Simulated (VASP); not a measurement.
Input of a VASP 6.6.1 run:

Contents of INCAR:

```
PREC = Accurate
ENCUT = 400
EDIFF = 1E-7
ISMEAR = 0
SIGMA = 0.05
LREAL = Auto
LASPH = True
NELM = 60
ALGO = Fast
ISIF = 2
LWAVE = False
LCHARG = False
GGA = PE
NBANDS = 148
ISYM = 0
NCORE = 4
```

File KPOINTS:

```
regular mesh
0
Gamma
  1 1 1
```

File POSCAR:

```
Si49H20                                 
1.0
    7.6805938572      7.6805938572      0.0000000000
   -7.6805938572      7.6805938572      0.0000000000
    0.0000000000      0.0000000000     23.4276500000
  Si              H             
    49    20
Selective dynamics
Direct
     0.6850347753211871    0.3150153620507258    0.4099212245049227   T   T   T
     0.8140879032177110    0.6823086125087277    0.4098382300703891   T   T   T
     0.0494575251793559    0.9506349023477090    0.4285077640363855   T   T   T
     0.3177084997107052    0.1859584836266453    0.4098259411213017   T   T   T
     0.9631238130968058    0.5402075739962406    0.4384004540630693   T   T   T
     0.2057059286441584    0.7942373151416487    0.4273986491909372   T   T   T
     0.4597996088514659    0.0369544983613372    0.4383288289052238   T   T   T
     0.5389886461796347    0.4610317332339369    0.4399435344686304   T   T   T
     0.8742940676429313    0.3902786179083638    0.3774047018451507   T   T   T
     0.8831998782677067    0.8717341930385263    0.3755857088897857   T   T   T
     0.1282945721532796    0.1168451462331367    0.3755792918191057   T   T   T
     0.3878951577929991    0.3768038259019415    0.3780237493416749   T   T   T
     0.1131141077713336    0.6304418437150039    0.3770923177776461   T   T   T
     0.3695882174013053    0.8867855053293532    0.3771076893167191   T   T   T
     0.6097478304385928    0.1257712083642060    0.3773671211172952   T   T   T
     0.6232438279305865    0.6121223210175204    0.3780194747794687   T   T   T
     0.9983259047588422    0.2521937242962217    0.3240126214479823   T   T   T
     0.0023398691174911    0.7497629710350041    0.3120342979164198   T   T   T
     0.2502720302381957    0.9976352078110540    0.3120542980561832   T   T   T
     0.4983655709383502    0.2511443861430550    0.3124586363502078   T   T   T
     0.2487772957848715    0.5012538653114448    0.3252071153485192   T   T   T
     0.4987969907284488    0.7512149379892529    0.3251942676933786   T   T   T
     0.7478451557486639    0.0016983246474418    0.3240102789338180   T   T   T
     0.7489135013979983    0.5016267192348364    0.3124670061406560   T   T   T
     0.8727097548743821    0.1273196906804029    0.2645109319328354   T   T   T
     0.8759723421339466    0.6250436082709732    0.2568148418738093   T   T   T
     0.1236767421996808    0.8763369750730197    0.2556440100232161   T   T   T
     0.3749596711044625    0.1240231953898556    0.2568229284339408   T   T   T
     0.1263147320229854    0.3746381011087764    0.2646403670638181   T   T   T
     0.3730421046711099    0.6269643136816555    0.2651562683753076   T   T   T
     0.6253900744570514    0.8737066722126064    0.2646390366951388   T   T   T
     0.6226138535246601    0.3774239285339028    0.2565868650495125   T   T   T
     0.7503273388271192    0.2496808706979278    0.2025659164868258   T   T   T
     0.7482702343063539    0.7518766274734250    0.2025704303669822   T   T   T
     0.9956412513304532    0.0043678352842831    0.2025008623360582   T   T   T
     0.2481261264791386    0.2517254105190558    0.2025729155474241   T   T   T
     0.0029478006266232    0.4973599072196831    0.2028077289613337   T   T   T
     0.2514418303885252    0.7485577246052693    0.2022933962644554   T   T   T
     0.5026418964912677    0.9970596787290652    0.2028091645486515   T   T   T
     0.4954363101666276    0.5045699992544034    0.2026981231222590   T   T   T
     0.8750000000000000    0.3750000000000000    0.1455075519999980   F   F   F
     0.8750000000000000    0.8750000000000000    0.1455075519999980   F   F   F
     0.1250000000000000    0.1250000000000000    0.1455075519999980   F   F   F
     0.3750000000000000    0.3750000000000000    0.1455075519999980   F   F   F
     0.1250000000000000    0.6250000000000000    0.1455075519999980   F   F   F
     0.3750000000000000    0.8750000000000000    0.1455075519999980   F   F   F
     0.6250000000000000    0.1250000000000000    0.1455075519999980   F   F   F
     0.6250000000000000    0.6250000000000000    0.1455075519999980   F   F   F
     0.2549961241253126    0.7446329117268577    0.5223659146352354   T   T   T
     0.9516281893000027    0.2983718106999973    0.1067115139999970   F   F   F
     0.7983718106999973    0.4516281893000027    0.1067115139999970   F   F   F
     0.9516281893000027    0.7983718106999973    0.1067115139999970   F   F   F
     0.7983718106999973    0.9516281893000027    0.1067115139999970   F   F   F
     0.2016281893000027    0.0483718106999973    0.1067115139999970   F   F   F
     0.0483718106999973    0.2016281893000027    0.1067115139999970   F   F   F
     0.4516281893000027    0.2983718106999973    0.1067115139999970   F   F   F
     0.2983718106999973    0.4516281893000027    0.1067115139999970   F   F   F
     0.2016281893000027    0.5483718106999973    0.1067115139999970   F   F   F
     0.0483718106999973    0.7016281893000027    0.1067115139999970   F   F   F
     0.4516281893000027    0.7983718106999973    0.1067115139999970   F   F   F
     0.2983718106999973    0.9516281893000027    0.1067115139999970   F   F   F
     0.7016281893000027    0.0483718106999973    0.1067115139999970   F   F   F
     0.5483718106999973    0.2016281893000027    0.1067115139999970   F   F   F
     0.7016281893000027    0.5483718106999973    0.1067115139999970   F   F   F
     0.5483718106999973    0.7016281893000027    0.1067115139999970   F   F   F
     0.3854520338611633    0.7799898940680036    0.5344089890010327   T   T   T
     0.1726160207692761    0.8119220591723437    0.5628562295548851   T   T   T
     0.2398751351932268    0.6092900076943980    0.5315903520260601   T   T   T
     0.0124541161723247    0.9876189226059359    0.4878090062739190   T   T   T
```

Potentials or basis: VASP PAW PBE potentials, release 64 (Si, H).

The run is started by

```bash
$ cat potpaw_PBE.64/Si/POTCAR potpaw_PBE.64/H/POTCAR > POTCAR
$ mpirun -np 8 vasp_gam > vasp.out
```

(1) Estimate the band gap on the k mesh.

(2) What does it give for the largest force?

Answers

(1) 0.50 eV, direct.

(2) 0.386 eV/Å.

Run time: the PBE single point behind this (69 atoms in its input) took 96 s of wall time on 8 MPI ranks of Intel Xeon 6975P-C (Granite Rapids). The host was shared with other jobs.
